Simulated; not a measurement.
Structure: Al2InSb3, ordered on the zincblende lattice (Imm2) with 6 atoms a cell, at its r2SCAN minimum. It is orthorhombic, Imm2 (No. 44); a = 4.453 Å, b = 13.350 Å, c = 6.298 Å in the conventional setting, 31.21 Å³ an atom. Al is surrounded by 4 Sb at 2.67–2.69 Å; Sb is surrounded by 3 Al at 2.67–2.69 Å and 1 In at 2.84 Å; In is surrounded by 4 Sb at 2.81–2.84 Å; Sb is surrounded by 2 Al at 2.67 Å and 2 In at 2.81 Å.

```cif
data_structure
_symmetry_space_group_name_H-M 'P 1'
_symmetry_Int_Tables_number 1
_cell_length_a 7.7094
_cell_length_b 7.7094
_cell_length_c 7.7094
_cell_angle_alpha 146.424
_cell_angle_beta 60.038
_cell_angle_gamma 131.779
_cell_volume 187.24
loop_
_atom_site_label
_atom_site_type_symbol
_atom_site_fract_x
_atom_site_fract_y
_atom_site_fract_z
_atom_site_occupancy
Al1 Al 0.66806 0.99969 0.66838 1
Sb1 Sb 0.43419 0.26065 0.17354 1
Al2 Al 0.33131 0.99969 0.33162 1
Sb2 Sb 0.08711 0.26065 0.82646 1
In1 In 0.00099 0.00099 0.00000 1
Sb3 Sb 0.72833 0.22833 0.50000 1
```

4 runs of a PAW code on this cell differ in the functional (and in the settings that go with it). Levels are in eV from each run's valence top; v1 is the last filled band, c1 the first empty one.

Run A, mean stress -0.2 GPa (compression positive):
```tsv
point	v4	v3	v2	v1	c1	c2
Γ	-1.59	-0.06	-0.04	0.00	1.52	2.21
X	-1.93	-1.67	-0.71	-0.24	1.72	1.90
F₀	-2.27	-2.27	-2.07	-1.29	1.79	2.11
Λ₀	-1.19	-0.96	-0.79	-0.65	1.63	1.95
```

Run B, mean stress -0.3 GPa (compression positive):
```tsv
point	v4	v3	v2	v1	c1	c2
Γ	-1.63	-0.04	-0.02	0.00	2.12	2.86
X	-1.97	-1.71	-0.72	-0.25	2.35	2.54
F₀	-2.32	-2.31	-2.11	-1.31	2.42	2.74
Λ₀	-1.22	-0.96	-0.78	-0.66	2.24	2.57
```

Run C, mean stress 0.0 GPa (compression positive):
```tsv
point	v4	v3	v2	v1	c1	c2
Γ	-1.53	-0.08	-0.05	0.00	1.29	1.90
X	-1.87	-1.62	-0.68	-0.24	1.43	1.61
F₀	-2.18	-2.18	-2.00	-1.26	1.48	1.83
Λ₀	-1.14	-0.94	-0.78	-0.63	1.32	1.69
```

Run D, mean stress +1.3 GPa (compression positive):
```tsv
point	v4	v3	v2	v1	c1	c2
Γ	-1.46	-0.07	-0.04	0.00	0.78	1.62
X	-1.82	-1.58	-0.64	-0.23	1.18	1.35
F₀	-2.09	-2.09	-1.92	-1.20	1.25	1.57
Λ₀	-1.09	-0.91	-0.75	-0.60	1.01	1.33
```

Q: Match the runs to PBE, r2SCAN, HSE06, PBE0.

A: A is HSE06, B is PBE0, C is r2SCAN, D is PBE. In order of the gap: PBE 0.78, r2SCAN 1.28, HSE06 1.52, PBE0 2.12 eV.

The cell comes from a prototype generator: it can be a known phase or a hypothetical one. Spin polarisation is off.

Spin-orbit coupling is left out, which matters wherever the heavy atoms make up the band edges.

The program warns that its thresholds are loose for a hybrid's stress.

Wall-clock times with 6 atoms in the input: PBE band structure, 28 s; PBE relaxation, 36 s; r2SCAN single point, 37 s; r2SCAN relaxation, 83 s; PBE0 single point, 3.6 min; HSE06 single point, 3.6 min. They ran on 4 threads of Arm Neoverse V2. Launch command: `dft run input.yaml --threads 4 --pin off --max-ram 6451MiB --backend cpu --events-out ev --progress --plain --runs-dir out`. This isn't a like-for-like benchmark. The hosts were shared, and the program was a development build.
